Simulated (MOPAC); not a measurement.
**TlBiSe2 at PM7: moving one setting at a time**

Aim: start from a run with usual settings and see what each changed setting does to the results.

Computed with MOPAC 23.2.5 (PM7, atoms fixed, no spin polarisation, unless a step's input says otherwise).

## (1) The structure to begin with

It takes space group R-3m (No. 166, trigonal). The conventional cell has a = 4.278 Å, b = 4.278 Å, c = 22.816 Å, α = 90.00°, β = 90.00°, γ = 120.00°. Tl (site symmetry -3m) has 6 Se at 3.28 Å as nearest neighbours. Around Bi (site symmetry -3m) lie 6 Se at 2.97 Å. Se (site symmetry 3m) is surrounded by 3 Bi at 2.97 Å and 3 Tl at 3.28 Å.

Structure file:

```xyz
4
Lattice="2.1392 1.2350 7.6053 -2.1392 1.2350 7.6053 0.0000 -2.4701 7.6053" Properties=species:S:1:pos:R:3 pbc="T T T"
Tl    2.1392    1.2350    7.6053
Bi    0.0000    0.0000   11.4080
Se    0.0000    0.0000    5.4493
Se    0.0000    0.0000   17.3667
```

The structure type (I-III-VI2 or I-V-VI2 ordering on rocksalt lattice) is imposed and need not be the compound's stable one.

## (2) The reference run

The gap of PM6 and PM7 is a difference of Hartree-Fock-like orbital energies, with no screening; it often comes out too large, and it hangs on the parameters.

Contents of run.mop:

```
PM7 1SCF GRADIENTS AUX(PRECISION=6) THREADS=1
crystal as a cluster of 3x3x1 conventional cells

Tl 2.139156 1 1.235042 1 7.605321 1
Bi 0.000000 1 0.000000 1 11.407981 1
Se 0.000000 1 0.000000 1 5.449251 1
Se -6.417467 1 11.115380 1 17.366712 1
Tl 0.000000 1 4.940169 1 7.605321 1
Bi -2.139156 1 3.705127 1 11.407981 1
Se -2.139156 1 3.705127 1 5.449251 1
Se -2.139156 1 3.705127 1 17.366712 1
Tl -2.139156 1 8.645295 1 7.605321 1
Bi -4.278312 1 7.410253 1 11.407981 1
Se -4.278312 1 7.410253 1 5.449251 1
Se -4.278312 1 7.410253 1 17.366712 1
Tl 6.417467 1 1.235042 1 7.605321 1
Bi 4.278312 1 0.000000 1 11.407981 1
Se 4.278312 1 0.000000 1 5.449251 1
Se -2.139156 1 11.115380 1 17.366712 1
Tl 4.278312 1 4.940169 1 7.605321 1
Bi 2.139156 1 3.705127 1 11.407981 1
Se 2.139156 1 3.705127 1 5.449251 1
Se 2.139156 1 3.705127 1 17.366712 1
Tl 4.278312 1 2.470084 1 15.210642 1
Bi 2.139156 1 1.235042 1 19.013302 1
Se 2.139156 1 1.235042 1 13.054572 1
Se 2.139156 1 1.235042 1 2.156070 1
Tl 2.139156 1 8.645295 1 7.605321 1
Bi 0.000000 1 7.410253 1 11.407981 1
Se 0.000000 1 7.410253 1 5.449251 1
Se 0.000000 1 7.410253 1 17.366712 1
Tl 2.139156 1 6.175211 1 15.210642 1
Bi 0.000000 1 4.940169 1 19.013302 1
Se 0.000000 1 4.940169 1 13.054572 1
Se 0.000000 1 4.940169 1 2.156070 1
Tl 2.139156 1 3.705127 1 0.000000 1
Bi 0.000000 1 2.470084 1 3.802660 1
Se 0.000000 1 2.470084 1 20.659892 1
Se 0.000000 1 2.470084 1 9.761391 1
Tl 0.000000 1 9.880337 1 15.210642 1
Bi -2.139156 1 8.645295 1 19.013302 1
Se -2.139156 1 8.645295 1 13.054572 1
Se -2.139156 1 8.645295 1 2.156070 1
Tl 0.000000 1 7.410253 1 0.000000 1
Bi -2.139156 1 6.175211 1 3.802660 1
Se -2.139156 1 6.175211 1 20.659892 1
Se -2.139156 1 6.175211 1 9.761391 1
Tl -2.139156 1 11.115380 1 0.000000 1
Bi -4.278312 1 9.880337 1 3.802660 1
Se -4.278312 1 9.880337 1 20.659892 1
Se -4.278312 1 9.880337 1 9.761391 1
Tl 10.695779 1 1.235042 1 7.605321 1
Bi 8.556623 1 0.000000 1 11.407981 1
Se 8.556623 1 0.000000 1 5.449251 1
Se 2.139156 1 11.115380 1 17.366712 1
Tl 8.556623 1 4.940169 1 7.605321 1
Bi 6.417467 1 3.705127 1 11.407981 1
Se 6.417467 1 3.705127 1 5.449251 1
Se 6.417467 1 3.705127 1 17.366712 1
Tl 8.556623 1 2.470084 1 15.210642 1
Bi 6.417467 1 1.235042 1 19.013302 1
Se 6.417467 1 1.235042 1 13.054572 1
Se 6.417467 1 1.235042 1 2.156070 1
Tl 6.417467 1 8.645295 1 7.605321 1
Bi 4.278312 1 7.410253 1 11.407981 1
Se 4.278312 1 7.410253 1 5.449251 1
Se 4.278312 1 7.410253 1 17.366712 1
Tl 6.417467 1 6.175211 1 15.210642 1
Bi 4.278312 1 4.940169 1 19.013302 1
Se 4.278312 1 4.940169 1 13.054572 1
Se 4.278312 1 4.940169 1 2.156070 1
Tl 6.417467 1 3.705127 1 0.000000 1
Bi 4.278312 1 2.470084 1 3.802660 1
Se 4.278312 1 2.470084 1 20.659892 1
Se 4.278312 1 2.470084 1 9.761391 1
Tl 4.278312 1 9.880337 1 15.210642 1
Bi 2.139156 1 8.645295 1 19.013302 1
Se 2.139156 1 8.645295 1 13.054572 1
Se 2.139156 1 8.645295 1 2.156070 1
Tl 4.278312 1 7.410253 1 0.000000 1
Bi 2.139156 1 6.175211 1 3.802660 1
Se 2.139156 1 6.175211 1 20.659892 1
Se 2.139156 1 6.175211 1 9.761391 1
Tl 2.139156 1 11.115380 1 0.000000 1
Bi 0.000000 1 9.880337 1 3.802660 1
Se 0.000000 1 9.880337 1 20.659892 1
Se 0.000000 1 9.880337 1 9.761391 1
Tl 0.000000 1 2.470084 1 15.210642 1
Bi 10.695779 1 1.235042 1 19.013302 1
Se 10.695779 1 1.235042 1 13.054572 1
Se 10.695779 1 1.235042 1 2.156070 1
Tl -2.139156 1 6.175211 1 15.210642 1
Bi 8.556623 1 4.940169 1 19.013302 1
Se 8.556623 1 4.940169 1 13.054572 1
Se 8.556623 1 4.940169 1 2.156070 1
Tl -2.139156 1 3.705127 1 0.000000 1
Bi 8.556623 1 2.470084 1 3.802660 1
Se 8.556623 1 2.470084 1 20.659892 1
Se 8.556623 1 2.470084 1 9.761391 1
Tl -4.278312 1 9.880337 1 15.210642 1
Bi 6.417467 1 8.645295 1 19.013302 1
Se 6.417467 1 8.645295 1 13.054572 1
Se 6.417467 1 8.645295 1 2.156070 1
Tl -4.278312 1 7.410253 1 0.000000 1
Bi 6.417467 1 6.175211 1 3.802660 1
Se 6.417467 1 6.175211 1 20.659892 1
Se 6.417467 1 6.175211 1 9.761391 1
Tl -6.417467 1 11.115380 1 0.000000 1
Bi 4.278312 1 9.880337 1 3.802660 1
Se 4.278312 1 9.880337 1 20.659892 1
Se 4.278312 1 9.880337 1 9.761391 1
Tv 12.834935 1 0.000000 1 0.000000 1
Tv -6.417467 1 11.115380 1 0.000000 1
Tv 0.000000 1 0.000000 1 22.815962 1
```

Launch:

```bash
$ mopac run.mop
```

Output, shortened:

```text
[...]
          CARTESIAN COORDINATES
    NO.       ATOM           X           Y           Z
     1        Tl          2.1392      1.2350      7.6053
     2        Bi          0.0000      0.0000     11.4080
     3        Se          0.0000      0.0000      5.4493
     4        Se         -6.4175     11.1154     17.3667
     5        Tl          0.0000      4.9402      7.6053
     6        Bi         -2.1392      3.7051     11.4080
     7        Se         -2.1392      3.7051      5.4493
     8        Se         -2.1392      3.7051     17.3667
     9        Tl         -2.1392      8.6453      7.6053
    10        Bi         -4.2783      7.4103     11.4080
    11        Se         -4.2783      7.4103      5.4493
[...]
           Empirical Formula: Tl27 Bi27 Se54  =   108 atoms
[...]
     SCF FIELD WAS ACHIEVED
[...]
                                                       MOPAC v23.2.5 Linux
          FINAL HEAT OF FORMATION =       2988.76562 KCAL/MOL =   12504.99537 KJ/MOL
          H.o.F. per unit cell    =        110.69502 KCAL, for 27 unit cells, unit cell = Tl1 Bi1 Se2
          GRADIENT NORM           =       2373.34055          =       228.37481 PER ATOM
          IONIZATION POTENTIAL    =          7.942844 EV
          HOMO LUMO ENERGIES (EV) =         -7.943 -5.352
          NO. OF FILLED LEVELS    =        270
          MOLECULAR WEIGHT        =      15424.3008         POINT GROUP:  C1
          VOLUME OF UNIT CELL     =       3255.043 CUBIC ANGSTROMS
          DENSITY                 =          7.869 GRAMS/CC
                              A   =         12.835 ANGSTROMS
                              B   =         12.835 ANGSTROMS
                              C   =         22.816 ANGSTROMS
[...]
              NET ATOMIC CHARGES AND DIPOLE CONTRIBUTIONS
  ATOM NO.   TYPE          CHARGE      No. of ELECS.   s-Pop       p-Pop       d-Pop
    1         Tl           0.783086        2.2169     1.96536     0.25150     0.00006
    2         Bi           0.360557        4.6394     1.99818     2.63000     0.01126
    3         Se          -0.571821        6.5718     1.96850     4.60332
    4         Se          -0.571822        6.5718     1.96850     4.60332
    5         Tl           0.783086        2.2169     1.96536     0.25150     0.00006
    6         Bi           0.360558        4.6394     1.99818     2.63000     0.01126
    7         Se          -0.571823        6.5718     1.96850     4.60332
    8         Se          -0.571823        6.5718     1.96850     4.60332
    9         Tl           0.783086        2.2169     1.96536     0.25150     0.00006
   10         Bi           0.360558        4.6394     1.99818     2.63000     0.01126
   11         Se          -0.571821        6.5718     1.96850     4.60332
   12         Se          -0.571821        6.5718     1.96850     4.60332
[...]
 * JOB ENDED NORMALLY *
[...]
```

It took 28 s on 1 thread of Arm Neoverse N1, shared host; peak memory 0.12 GiB.

Gap 2.59 eV. The 108 atoms of the cluster fold only a few k-points onto the zone centre, so gap and energy may not be converged in the cluster's size. The energy is far off (a heat of formation of +28 kcal/mol an atom): the parameters don't suit this compound.

## (3) Change: method = RM1

Edit run.mop of step 2 so:

```diff
@@ -1,2 +1,2 @@
-PM7 1SCF GRADIENTS AUX(PRECISION=6) THREADS=1
+RM1 1SCF GRADIENTS AUX(PRECISION=6) THREADS=1
 crystal as a cluster of 3x3x1 conventional cells
```

Launch:

```bash
$ mopac run.mop
```

Output:

```text
[... start of the log left out ...]
   101        Tl         -4.2783      7.4103      0.0000
   102        Bi          6.4175      6.1752      3.8027
   103        Se          6.4175      6.1752     20.6599
   104        Se          6.4175      6.1752      9.7614
   105        Tl         -6.4175     11.1154      0.0000
   106        Bi          4.2783      9.8803      3.8027
   107        Se          4.2783      9.8803     20.6599
   108        Se          4.2783      9.8803      9.7614

 DATA ARE NOT AVAILABLE FOR ELEMENT NO. 34
 DATA ARE NOT AVAILABLE FOR ELEMENT NO. 81
 DATA ARE NOT AVAILABLE FOR ELEMENT NO. 83

          SOME ELEMENTS HAVE BEEN SPECIFIED FOR WHICH
          NO PARAMETERS ARE AVAILABLE.  CALCULATION STOPPED.

          Parameters for some elements are missing

           Empirical Formula: Tl27 Bi27 Se54  =   108 atoms

 ******************************************************************************
 *                                                                            *
 *     Error and normal termination messages reported in this calculation     *
 *                                                                            *
 * Parameters for some elements are missing                                   *
 * JOB ENDED NORMALLY                                                         *
 *                                                                            *
 ******************************************************************************

 TOTAL JOB TIME:             0.01 SECONDS

 == MOPAC DONE ==
```

Wall time 0.09 s (1 thread of Arm Neoverse N1, shared host); peak memory 0.014 GiB.

The program refused the job: «Parameters for some elements are missing».

## (4) Change: method = PM3

Edit run.mop of step 3 so:

```diff
@@ -1,2 +1,2 @@
-RM1 1SCF GRADIENTS AUX(PRECISION=6) THREADS=1
+PM3 1SCF GRADIENTS AUX(PRECISION=6) THREADS=1
 crystal as a cluster of 3x3x1 conventional cells
```

Launch:

```bash
$ mopac run.mop
```

Output:

```text
[... start of the log left out ...]
    89        Tl         -2.1392      6.1752     15.2106
    90        Bi          8.5566      4.9402     19.0133
    91        Se          8.5566      4.9402     13.0546
    92        Se          8.5566      4.9402      2.1561
    93        Tl         -2.1392      3.7051      0.0000
    94        Bi          8.5566      2.4701      3.8027
    95        Se          8.5566      2.4701     20.6599
    96        Se          8.5566      2.4701      9.7614
    97        Tl         -4.2783      9.8803     15.2106
    98        Bi          6.4175      8.6453     19.0133
    99        Se          6.4175      8.6453     13.0546
   100        Se          6.4175      8.6453      2.1561
   101        Tl         -4.2783      7.4103      0.0000
   102        Bi          6.4175      6.1752      3.8027
   103        Se          6.4175      6.1752     20.6599
   104        Se          6.4175      6.1752      9.7614
   105        Tl         -6.4175     11.1154      0.0000
   106        Bi          4.2783      9.8803      3.8027
   107        Se          4.2783      9.8803     20.6599
   108        Se          4.2783      9.8803      9.7614

 Se: (PM3): J. J. P. STEWART, J. COMP. CHEM. 12, 320-341 (1991).
 Tl: (PM3): J. J. P. STEWART, J. COMP. CHEM. 12, 320-341 (1991).
 Bi: (PM3): J. J. P. STEWART, J. COMP. CHEM. 12, 320-341 (1991).

           Empirical Formula: Tl27 Bi27 Se54  =   108 atoms

      RHF CALCULATION, NO. OF DOUBLY OCCUPIED LEVELS = 270

 ALL CONVERGERS ARE NOW FORCED ON
 SHIFT=10, PULAY ON, CAMP-KING ON
 AND ITERATION COUNTER RESET
```

It took 5 min on 1 thread of Arm Neoverse N1, shared host.

The run met its time limit.

## (5) Change: method = MNDOD

Edit run.mop of step 4 so:

```diff
@@ -1,2 +1,2 @@
-PM3 1SCF GRADIENTS AUX(PRECISION=6) THREADS=1
+MNDOD 1SCF GRADIENTS AUX(PRECISION=6) THREADS=1
 crystal as a cluster of 3x3x1 conventional cells
```

Launch:

```bash
$ mopac run.mop
```

Output:

```text
[... start of the log left out ...]
   101        Tl         -4.2783      7.4103      0.0000
   102        Bi          6.4175      6.1752      3.8027
   103        Se          6.4175      6.1752     20.6599
   104        Se          6.4175      6.1752      9.7614
   105        Tl         -6.4175     11.1154      0.0000
   106        Bi          4.2783      9.8803      3.8027
   107        Se          4.2783      9.8803     20.6599
   108        Se          4.2783      9.8803      9.7614

 DATA ARE NOT AVAILABLE FOR ELEMENT NO. 34
 DATA ARE NOT AVAILABLE FOR ELEMENT NO. 81
 DATA ARE NOT AVAILABLE FOR ELEMENT NO. 83

          SOME ELEMENTS HAVE BEEN SPECIFIED FOR WHICH
          NO PARAMETERS ARE AVAILABLE.  CALCULATION STOPPED.

          Parameters for some elements are missing

           Empirical Formula: Tl27 Bi27 Se54  =   108 atoms

 ******************************************************************************
 *                                                                            *
 *     Error and normal termination messages reported in this calculation     *
 *                                                                            *
 * Parameters for some elements are missing                                   *
 * JOB ENDED NORMALLY                                                         *
 *                                                                            *
 ******************************************************************************

 TOTAL JOB TIME:             0.01 SECONDS

 == MOPAC DONE ==
```

Wall time 0.08 s (1 thread of Arm Neoverse N1, shared host); peak memory 0.014 GiB.

The program refused the job: «Parameters for some elements are missing».

## (6) Change: CUTOFP = 40

Edit run.mop of step 5 so:

```diff
@@ -1,2 +1,2 @@
-MNDOD 1SCF GRADIENTS AUX(PRECISION=6) THREADS=1
+PM7 1SCF CUTOFP=40 GRADIENTS AUX(PRECISION=6) THREADS=1
 crystal as a cluster of 3x3x1 conventional cells
```

Launch:

```bash
$ mopac run.mop
```

Output, shortened:

```text
[...]
           Empirical Formula: Tl27 Bi27 Se54  =   108 atoms
[...]
     SCF FIELD WAS ACHIEVED
[...]
                                                       MOPAC v23.2.5 Linux
          FINAL HEAT OF FORMATION =       2986.28616 KCAL/MOL =   12494.62131 KJ/MOL
          H.o.F. per unit cell    =        110.60319 KCAL, for 27 unit cells, unit cell = Tl1 Bi1 Se2
          GRADIENT NORM           =       2370.79757          =       228.13011 PER ATOM
          IONIZATION POTENTIAL    =          7.950074 EV
          HOMO LUMO ENERGIES (EV) =         -7.950 -5.360
          NO. OF FILLED LEVELS    =        270
          MOLECULAR WEIGHT        =      15424.3008         POINT GROUP:  C1
          VOLUME OF UNIT CELL     =       3255.043 CUBIC ANGSTROMS
          DENSITY                 =          7.869 GRAMS/CC
                              A   =         12.835 ANGSTROMS
                              B   =         12.835 ANGSTROMS
                              C   =         22.816 ANGSTROMS
[...]
              NET ATOMIC CHARGES AND DIPOLE CONTRIBUTIONS
  ATOM NO.   TYPE          CHARGE      No. of ELECS.   s-Pop       p-Pop       d-Pop
    1         Tl           0.784924        2.2151     1.96526     0.24976     0.00006
    2         Bi           0.358213        4.6418     1.99820     2.63233     0.01126
    3         Se          -0.571568        6.5716     1.96850     4.60307
    4         Se          -0.571569        6.5716     1.96850     4.60307
    5         Tl           0.784924        2.2151     1.96526     0.24976     0.00006
    6         Bi           0.358214        4.6418     1.99820     2.63233     0.01126
    7         Se          -0.571570        6.5716     1.96850     4.60307
    8         Se          -0.571570        6.5716     1.96850     4.60307
    9         Tl           0.784924        2.2151     1.96526     0.24976     0.00006
   10         Bi           0.358213        4.6418     1.99820     2.63233     0.01126
   11         Se          -0.571568        6.5716     1.96850     4.60307
   12         Se          -0.571568        6.5716     1.96850     4.60307
[...]
 * JOB ENDED NORMALLY *
[...]
```

Run time: 32 s. Hardware: 1 thread of Arm Neoverse N1, shared host; peak memory 0.12 GiB.

Against the reference run the gap moves by 0.00 eV and the energy by -1.0 meV/atom. The energy is far off (a heat of formation of +28 kcal/mol an atom): the parameters don't suit this compound.

## (7) Change: ITRY = 3

Edit run.mop of step 6 so:

```diff
@@ -1,2 +1,2 @@
-PM7 1SCF CUTOFP=40 GRADIENTS AUX(PRECISION=6) THREADS=1
+PM7 1SCF ITRY=3 GRADIENTS AUX(PRECISION=6) THREADS=1
 crystal as a cluster of 3x3x1 conventional cells
```

Launch:

```bash
$ mopac run.mop
```

Output:

```text
[... start of the log left out ...]
    98      Bi          6.41746700  *   8.64529500  *  19.01330200  *
    99      Se          6.41746700  *   8.64529500  *  13.05457200  *
   100      Se          6.41746700  *   8.64529500  *   2.15607000  *
   101      Tl         -4.27831200  *   7.41025300  *   0.00000000  *
   102      Bi          6.41746700  *   6.17521100  *   3.80266000  *
   103      Se          6.41746700  *   6.17521100  *  20.65989200  *
   104      Se          6.41746700  *   6.17521100  *   9.76139100  *
   105      Tl         -6.41746700  *  11.11538000  *   0.00000000  *
   106      Bi          4.27831200  *   9.88033700  *   3.80266000  *
   107      Se          4.27831200  *   9.88033700  *  20.65989200  *
   108      Se          4.27831200  *   9.88033700  *   9.76139100  *
   109      Tv         12.83493500  *   0.00000000  *   0.00000000  *
   110      Tv         -6.41746700  *  11.11538000  *   0.00000000  *
   111      Tv          0.00000000  *   0.00000000  *  22.81596200  *

          THE SCF CALCULATION FAILED.

          UNABLE TO ACHIEVE SELF-CONSISTENCE

 ******************************************************************************
 *                                                                            *
 *     Error and normal termination messages reported in this calculation     *
 *                                                                            *
 * THE SCF CALCULATION FAILED.                                                *
 * UNABLE TO ACHIEVE SELF-CONSISTENCE                                         *
 * JOB ENDED NORMALLY                                                         *
 *                                                                            *
 ******************************************************************************

 TOTAL JOB TIME:             3.93 SECONDS

 == MOPAC DONE ==
```

Run time: 4.3 s. Hardware: 1 thread of Arm Neoverse N1, shared host; peak memory 0.12 GiB.

The run did not converge: «UNABLE TO ACHIEVE SELF-CONSISTENCE».

## (8) Change: cluster = 1x1x1

Contents of run.mop:

```
PM7 1SCF GRADIENTS AUX(PRECISION=6) THREADS=1
crystal as a cluster of 1x1x1 conventional cells

Tl 2.139156 1 1.235042 1 7.605321 1
Bi 2.139156 1 3.705127 1 11.407981 1
Se -2.139156 1 3.705127 1 5.449251 1
Se 2.139156 1 3.705127 1 17.366712 1
Tl 0.000000 1 2.470084 1 15.210642 1
Bi 2.139156 1 1.235042 1 19.013302 1
Se 2.139156 1 1.235042 1 13.054572 1
Se 2.139156 1 1.235042 1 2.156070 1
Tl -2.139156 1 3.705127 1 0.000000 1
Bi 0.000000 1 2.470084 1 3.802660 1
Se 0.000000 1 2.470084 1 20.659892 1
Se 0.000000 1 2.470084 1 9.761391 1
Tv 4.278312 1 0.000000 1 0.000000 1
Tv -2.139156 1 3.705127 1 0.000000 1
Tv 0.000000 1 0.000000 1 22.815962 1
```

Launch:

```bash
$ mopac run.mop
```

Output:

```text
[... start of the log left out ...]
    10        Bi          0.0000      2.4701      3.8027
    11        Se          0.0000      2.4701     20.6599
    12        Se          0.0000      2.4701      9.7614

 General Reference for PM7:
 "Optimization of Parameters for Semiempirical Methods VI: More Modifications to the
 NDDO Approximations and Re-optimization of Parameters", J. J. P. Stewart, J. Mol. Mod., 1:32, 19 (2013)

           Empirical Formula: Tl3 Bi3 Se6  =    12 atoms

          Translation vector length 1:    4.278 Angstroms
          Translation vector length 2:    4.278 Angstroms
          Translation vector length 3:   22.816 Angstroms

          Distance between faces 2 and 3 is unreasonably small: 3.705 Angstroms, min: 4.000
          Distance between faces 1 and 3 is unreasonably small: 3.705 Angstroms, min: 4.000

          One or more translation vectors are unreasonably small
          To over-ride this safety check, add keyword 'GEO-OK'

 ******************************************************************************
 *                                                                            *
 *     Error and normal termination messages reported in this calculation     *
 *                                                                            *
 * One or more translation vectors are unreasonably small                     *
 * JOB ENDED NORMALLY                                                         *
 *                                                                            *
 ******************************************************************************

 TOTAL JOB TIME:             0.01 SECONDS

 == MOPAC DONE ==
```

Run time: 0.07 s. Hardware: 1 thread of Arm Neoverse N1, shared host; peak memory 0.014 GiB.

The program refused the job.

## (9) What moved

| change | ends | gap (eV) | energy (meV/atom) | pressure (GPa) | time |
| --- | --- | --- | --- | --- | --- |
| none | converged | 2.59 | 0 | – | 28 s |
| method = RM1 | refused | – | – | – | 0.09 s |
| method = PM3 | time limit | – | – | – | 5 min |
| method = MNDOD | refused | – | – | – | 0.08 s |
| CUTOFP = 40 | converged | 0.00 | -1.0 | – | 32 s |
| ITRY = 3 | not converged | – | – | – | 4.3 s |
| cluster = 1x1x1 | refused | – | – | – | 0.07 s |

The first row holds values, the others changes from it. Keys are the program's: temperature in eV (tblite) or K (CP2K), cutoffs in Ry, CUTOFP in Å. CUTOFP = 40 moves the energy by -1.0 meV/atom. 5 of the 6 changes gave no result. The changed runs test settings; they are no properties of the crystal.
